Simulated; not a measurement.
A crystal relaxed with r2SCAN in a plane-wave code has space group R-3m:H (No. 166) and a = 4.439 Å, c = 22.816 Å.

```csv
atom,site,x,y,z
Xx,3a,0.0000,0.0000,0.0000
La,3b,0.6667,0.3333,0.8333
Se,6c,0.3333,0.6667,0.9045
```

The r2SCAN gap is indirect, 2.66 eV (Γ to F), below the direct gap of 3.00 eV at F. The HSE06 gap is indirect, 3.03 eV (Γ to F), below the direct gap of 3.45 eV at F. Meshes: r2SCAN 6×6×6, HSE06 4×4×4.

Q: Which element is Xx?
A. K
B. H
C. Cs
D. Na

A: A. Xx is K: KLaSe2, ordered on the rocksalt lattice (R-3m) with 4 atoms a cell. K is surrounded by 6 Se at 3.36 Å; La is surrounded by 6 Se at 3.03 Å; Se is surrounded by 3 La at 3.03 Å and 3 K at 3.36 Å.

(Calculated; spin-unpolarised; the phase may be known or hypothetical.)

The runs are scalar-relativistic, without spin-orbit coupling.

Run times: 7 timed runs behind this (inputs of 4 atoms) took 9.2 s to 6.6 min of wall time each (median 55 s), on 2 threads of Arm Neoverse N1. The hosts were shared with other jobs. The program was a development build.
